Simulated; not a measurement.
The guess for Cs₃Tl₃N₂ was made by a generator: random cell by space group and Wyckoff sites (R-3m, No. 166). Lengths were set from tabulated atomic sizes, so they are only a guess.

Space group R-3m:H (No. 166). a = 8.086 Å, b = 8.086 Å, c = 15.546 Å, α = 90.00°, β = 90.00°, γ = 120.00°
```csv
atom,site,symmetry,x,y,z
Cs,9e,.2/m,0.1667,0.3333,0.3333
Tl,9d,.2/m,0.1667,0.3333,0.8333
N,6c,3m,0.3333,0.6667,0.1106
```

Theory: DFT PBE, scalar-relativistic, plane waves, PAW. Cutoff 420 eV, Gaussian smearing, Γ-centred meshes. Cell and atoms relax first on a coarse mesh, the cell is then made exact in the group found at 0.06 to 0.08 Å, and last on a converged mesh; the steps can't lower the symmetry of their start. No spin polarisation.

A guess keeps its type if space group and coordination stay and the shape of the cell changes little (axis ratios within about 15 %, angles within 6°); the volume may change.

Question: Will the relaxed cell still be of the starting type?

Answer: It doesn't keep its type. The symmetry stays R-3m (No. 166). The volume per atom grows by 21.5 %, from 36.7 to 44.6 Å³. The shortest distance goes from 1.74 Å (N–N) to 1.13 Å (N–N). The ratio c/a of the conventional cell changes by a factor of 1.25. Counting neighbours within 15 % of an atom's shortest distance, the start has Cs 2, N 1, Tl 4 and the end Cs 10, N 1, Tl 12. In detail, at the end Cs is surrounded by 2 N at 3.51 Å, 4 Tl at 3.95 Å, 4 Cs at 4.00 Å and 2 N at 4.42 Å; Tl has 4 Cs at 3.95 Å, 4 Tl at 4.00 Å and 4 N at 4.04 Å; N has 1 N at 1.13 Å, 3 Cs at 3.51 Å, 6 Tl at 4.04 Å and 3 Cs at 4.42 Å.

```
Cs Tl N
1.0
     4.00480    2.31217    6.41633
    -4.00480    2.31217    6.41633
     0.00000   -4.62435    6.41633
Cs Tl N
3 3 2
Direct
  0.50000 0.50000 0.00000
  0.00000 0.50000 0.50000
  0.50000 0.00000 0.50000
  0.00000 0.00000 0.50000
  0.50000 0.00000 0.00000
  0.00000 0.50000 0.00000
  0.47069 0.47069 0.47069
  0.52931 0.52931 0.52931
```

The last run used a 6×6×6 mesh for its 8-atom cell and Gaussian smearing of 0.10 eV. These runs have no spin–orbit coupling, which can matter for Tl. With its atoms moved at random it went lower on a coarse mesh, which no converged run confirmed.

Run times: of two of the runs behind this (PBE cell relaxation; inputs of 8 atoms), the shorter took 53 s of wall time and the longer 3.5 min, on one thread of Arm Neoverse V1. Launch command: `dft run input.yaml --threads 1 --pin off --max-ram 2560MiB --backend cpu --events-out ev --progress --plain --runs-dir out`. The hosts were shared, and the program was a development build.
